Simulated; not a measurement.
# Property card of a MnBr₂ sheet

It was reached by relaxing an invented guess, and it needn't be the stable form of this composition.

Theory: DFT PBE, scalar-relativistic, plane waves, PAW. Cutoff 420 eV; k points 12×12×1 on the computed 3-atom cell (Γ-centred); Gaussian smearing, width 0.02 eV; collinear spin from starting moments 4.9 0.1 0.1 μB.

This is a two-dimensional sheet: the third axis spans vacuum and isn't periodic.

```xyz
3
Lattice="3.8844 0.0000 0.0000 -1.9422 3.3640 0.0000 0.0000 0.0000 30.0766" Properties=species:S:1:pos:R:3 pbc="T T F"
Mn    0.0000    0.0000    9.0000
Br    0.0000    2.2427    7.4898
Br    1.9422    1.1213   10.5102
```

Energies over the elements count from the elements' standard structures at the same level, with no fitted energy shifts. The references include crystalline Br.

```json
{
 "Layer group": "p-3m1 (No. 72)",
 "In-plane cell": "a = 3.884 Å, b = 3.884 Å, γ = 120.0°",
 "Area per atom": "4.36 Å²",
 "Thickness between the outermost nuclei": "3.02 Å",
 "Energy over the elements": "−0.784 eV/atom",
 "Band gap over mesh and path": "1.59 eV",
 "Net moment per atom": "1.67 μB",
 "Moment by site": "Mn 4.4; Br 0.1 (×2) μB",
 "Löwdin character of the top 1 eV of the valence band": "Br 4p 55 %, Mn 3d 44 %",
 "Löwdin character of the lowest 1 eV of the conduction band": "Mn 3d 94 %",
 "Bader charges (e)": "Mn1 1.23, Br2 -0.61, Br3 -0.61"
}
```

The last run used collinear spin, a 12×12×1 mesh for its 3-atom cell and Gaussian smearing of 0.02 eV. Kohn–Sham gaps at this level usually fall short of measured ones. No Hubbard U is applied to the 3d shell of Mn. The reference form of Br is held partly by dispersion forces, which this level lacks. Another magnetic order may lie lower. Site moments count only spheres around the atoms; the net moment includes the space between them.

Cost: one of the runs behind this (3 atoms in its input, 3 SCF iterations), took 91 s of wall time on one thread of Intel Xeon Platinum 8223CL (Skylake/Cascade Lake), with a peak memory of 0.76 GiB. Command: `dft run input.yaml --threads 1 --pin off --max-ram 3072MiB --backend cpu --events-out ev --progress --plain --runs-dir out`. The host was shared with other jobs. The program was a development build.
